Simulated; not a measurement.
## Cs₂CoF₆, a known structure type with other elements, at an estimated volume

```
CELL_PARAMETERS angstrom
0.00000 4.46403 4.46403
4.46403 0.00000 4.46403
4.46403 4.46403 0.00000
ATOMIC_POSITIONS crystal
Co 0.00000 0.00000 0.00000
Cs 0.25000 0.25000 0.25000
Cs 0.75000 0.75000 0.75000
F 0.79603 0.20397 0.20397
F 0.20397 0.79603 0.79603
F 0.20397 0.79603 0.20397
F 0.79603 0.20397 0.79603
F 0.20397 0.20397 0.79603
F 0.79603 0.79603 0.20397
```

Level: PBE, collinear spin; 420 eV; 4×4×4 Γ-centred mesh; gaussian occupations (width 0.061 eV); the program, fixed geometry.

Magnetic state (reached from a saved solution, and it need not be the lowest): Co1 up.

Contacts: Co–F at 1.82 Å: least valence density 0.84 e/Å³ and ELF 0.19 there. Cs–F at 3.18 Å: least valence density 0.07 e/Å³ and ELF 0.03 there, a closed-shell (ionic or weak) contact. These are pseudo-fields; inside the PAW spheres they differ from the all-electron ones.
Band edges: Within 0.7 eV of the edges, the states project mainly on Co d (64 %) and F p (35 %) below the gap and on Co d (71 %) and F p (28 %) above it.
Charges: Bader charges in e: Cs +0.93, Co +1.82, F -0.61. In the mean Co gives up most and F takes most.
Formation energy: -2.32 eV an atom against the elements' usual phases (free molecules for gases, crystals otherwise, with no correction for O₂ or N₂), so it is bound against them; other compounds may still compete. Relaxing would lower it.
Electronic structure: The gap is 0.20 eV, indirect or between spins (the least direct gap found is 0.24 eV). A semilocal functional usually gives too small a gap.

Origin: a known structure type with other elements, at an estimated volume, so it need not be a known compound. Caveats: gaps of Fe, Co and Ni magnets come out low on these datasets.

Cost: the run behind this (9 atoms in its input) took 87 s of wall time on 2 threads (processor not recorded). The program was a development build.
